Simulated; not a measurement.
The cell is AgI in the rocksalt structure; cell and atoms were relaxed with r2SCAN. It is cubic, Fm-3m (No. 225); conventional cell a = 6.125 Å, 28.72 Å³ an atom. Ag has 6 I at 3.06 Å; I has 6 Ag at 3.06 Å.

The questions ask for values computed with a PAW code on this geometry. The calculation is spin-unpolarised, and the structure need not be a phase that has been made.

Given (8×8×8 mesh): The LDA gap is indirect, 0.46 eV (L to X), below the direct gap of 2.07 eV at Γ.

**Question.** How does the gap change from LDA to r2SCAN (8×8×8)?

**Answer.** The r2SCAN gap is indirect, 1.19 eV (L to X), below the direct gap of 3.04 eV at Γ. The gap differs by +0.73 eV from LDA's.

**Question.** Estimate the gap with DDH-PBE0 on 6×6×6.

**Answer.** DDH-PBE0 gives an indirect gap of 1.62 eV, from L to X; the least direct gap is 3.24 eV at Γ. The share of exact exchange is 0.133. The gap differs by +1.16 eV from LDA's.

**Question.** What are ε∞ and the Born charges with r2SCAN?

**Answer.** The clamped-ion dielectric constant comes out as 6.46 in all directions. Born charges, averaged over directions: Ag +1.62, I -1.62 e.

**Question.** Relaxed again with PBEsol, is the cell stable at the zone centre, and where do its optical modes lie?

**Answer.** The optical mode at Γ lies at 66 cm⁻¹ without the longitudinal term. With the long-range field the highest mode reaches 98 cm⁻¹. By the program's warning the force constants, and with them frequencies and ε⁰, aren't converged on this mesh.

Spin-orbit coupling is left out, which matters wherever the heavy atoms make up the band edges.

The meshes of the hybrids are coarse, so their gaps aren't converged to the digits shown.

Cost: 10 timed runs behind this took 2.4 s to 3 min of wall time each (median 8.3 s), on 2 threads of Arm Neoverse N1. For example: LDA single point (2 atoms), 2.4 s; PBE band structure (2 atoms), 3.3 s; PBE relaxation (2 atoms), 5 s; r2SCAN single point (2 atoms), 6.4 s; r2SCAN relaxation (2 atoms), 10 s; PBEsol phonon run, 42 s. Each time covers all that its run computed. The hosts were shared, so the times are rough. The program was a development build.
